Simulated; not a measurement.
An input:

```yaml
crystal:
  lattice:
    - [3.3566439798, 0.0, 0.0]
    - [-1.6783219899, 2.906938958, 0.0]
    - [0.0, 0.0, 11.3660902939]
  atoms:
    - { symbol: Sb, position: [1.0, 1.0, 1.0] }
    - { symbol: Sb, position: [1.0, 1.0, 0.5] }
    - { symbol: Sb, position: [0.3333333333, 0.6666666667, 0.25] }
    - { symbol: Sb, position: [0.6666666667, 0.3333333333, 0.75] }
hamiltonian:
  xc: lda
  pseudopotentials:
    kind: paw
    paw:
      Sb: "pseudopotentials/Sb.paw"
basis:
  ecutwfc: 420
  fft_grid_basis: typed
kpoints:
  mp_grid: { grid: [13, 13, 4], shift: [0, 0, 0] }
magnetization:
  spin_polarized: false
scf:
  occupations: { method: fermi_dirac, width: 0.1 }
  lower_state_search: "off"
output:
  stress: true
```

Terminal output

```
Warning: the record states the generating functional pbe (its physics header spells it `PBE`), which answers neither for hamiltonian.xc's functional nor for the lda family's — results may be inconsistent (PPs are generated against a specific XC)
Engine: dft, aarch64-unknown-linux-gnu
Pseudopotentials: kind: paw
Pseudopotential: Sb, paw, valence charge 15, recommended cutoff 420 eV (normal) 
Functional definition: SPW92
  exchange = slater_x
  correlation = pw_c
Crystal: 4 atoms, lattice volume = 110.905 Å³
Basis set: ecut = 420 eV, 2173 PW (Γ)
Bands: 35, of which v1, the nominal top of the filled ones, is band 30 counted from 1 (29 counted from 0)
Symmetry: 24 space group operations
Space group: P63/mmc (ITA 194), of the structure as read, at distance tolerance 4.8e-5 Å
k-points: 63 of 676
Non-local potential: Sb, projectors of the file, l = 0: 2, l = 1: 2, l = 2: 2, l = 3: 2
PAW form: soft (Blöchl's): semilocal exchange-correlation on the pseudo side does not see the compensation charge
PAW frozen core: Sb, regenerated for the run's functional, and the local potential with it (the file was generated under x = pbe(κ = 0.804, μ = 0.2195149727645171), c = pbe(β = 0.06672455060314922))
PAW one-centre angular grid: Sb, 590 points (default); XC on 64 Gauss nodes
Initial density: superposition of atomic densities (neutral atoms: chi_scale 0, normalization atom), corrected by the library's trained network
Initial wavefunctions: pseudopotential atomic-orbital guess
Functional: x = slater, c = lda
SCF iter   1: F=—  HF=-25342.175044 eV  |F-HF|=—  |Δ(HF+E_count)|=         —  Δρ=6.32e-3  dr2=1.99e-2  ethr=1.77e-3  ⟨swp⟩=7.4  Hψ=9002  notcnv=0
SCF iter   2: F=—  HF=-25342.165442 eV  |F-HF|=—  |Δ(HF+E_count)|=   9.60e-3  Δρ=3.77e-3  dr2=7.56e-3  ethr=3.31e-5  ⟨swp⟩=1.4  Hψ=2751  notcnv=0
SCF iter   3: F=—  HF=-25342.162757 eV  |F-HF|=—  |Δ(HF+E_count)|=   2.68e-3  Δρ=8.69e-4  dr2=6.60e-4  ethr=1.26e-5  ⟨swp⟩=2.0  Hψ=3505  notcnv=0
SCF iter   4: F=—  HF=-25342.162609 eV  |F-HF|=—  |Δ(HF+E_count)|=   1.49e-4  Δρ=6.70e-4  dr2=2.21e-4  ethr=1.10e-6  ⟨swp⟩=2.0  Hψ=4076  notcnv=0
SCF iter   5: F=—  HF=-25342.162451 eV  |F-HF|=—  |Δ(HF+E_count)|=   1.58e-4  Δρ=3.31e-4  dr2=5.40e-5  ethr=3.68e-7  ⟨swp⟩=2.0  Hψ=3479  notcnv=0
SCF iter   6: F=—  HF=-25342.162416 eV  |F-HF|=—  |Δ(HF+E_count)|=   3.51e-5  Δρ=8.30e-5  dr2=3.59e-6  ethr=8.99e-8  ⟨swp⟩=2.0  Hψ=3625  notcnv=0
SCF iter   7: F=—  HF=-25342.162414 eV  |F-HF|=—  |Δ(HF+E_count)|=   2.07e-6  Δρ=1.48e-5  dr2=1.15e-7  ethr=5.99e-9  ⟨swp⟩=2.0  Hψ=3892  notcnv=0
SCF iter   8: F=-25342.162413 eV  HF=-25342.162414 eV  |F-HF|=2.55e-9  |Δ(HF+E_count)|=   7.14e-8  Δρ=1.85e-6  dr2=2.20e-9  ethr=1.67e-10  ⟨swp⟩=4.0  Hψ=6882  notcnv=0
SCF 1 converged in 8 iterations: F = -25342.162413 eV  dr2 = 2.20e-9
SCF converged after 8 iterations
Free energy (F): -25342.162413 eV
Harris-Foulkes:  -25342.162414 eV  (|F-HF|=2.55e-9)
Internal energy: -25342.073361 eV  (E = F + TS)
E sigma→0 (E₀):  -25342.117887 eV
Entropy (-TS):   -0.089053 eV (-22.263 meV/atom)
Fermi energy:    10.881458 eV
--- Per-component energies (eV) ---
  E_band       = -617.804408
  E_kinetic    = 830.192909
  E_local      = -5853.565259  (includes V_loc(G=0)·N_el)
  E_nonlocal   = 1461.624337
  E_hartree    = 2653.019840
  E_xc         = -551.464020
  E_vxc        = -389.137844  (∫ρ·V_xc dr)
  E_paw        = -17701.783073  (= ΣΔE_a)
  E_vpaw       = -1972.962163  (= ΣTr[D̂ρ^β])
  E_aug_tail   = -0.000008  (compensation charges beyond the density's cutoff)
  E_ewald      = -6182.333380
  E_core_change = 2.235294  (= ΣΔE_core)
  E_smearing   = -0.089053  (= −TS)
  E_closure    = -0.000000  (closes the sum)
  Σ components = -25342.162413   (vs F -25342.162413, Δ=0.00e0)
--- Stress (GPa, compression-positive) ---
       -4.345296      -0.000000       0.000000
       -0.000000      -4.345296       0.000000
        0.000000       0.000000      -4.460816
  P = ⅓ Tr σ = -4.3838 GPa (-43.838 kbar)
```

Command:

```sh
dft run input.yaml --threads 2 --pin off --max-ram 5120MiB --backend cpu --events-out ev --progress --plain --runs-dir out
```

On 2 threads of Arm Neoverse V1 (shared host) this took about 6.1 s of wall time and 12 s of CPU time.
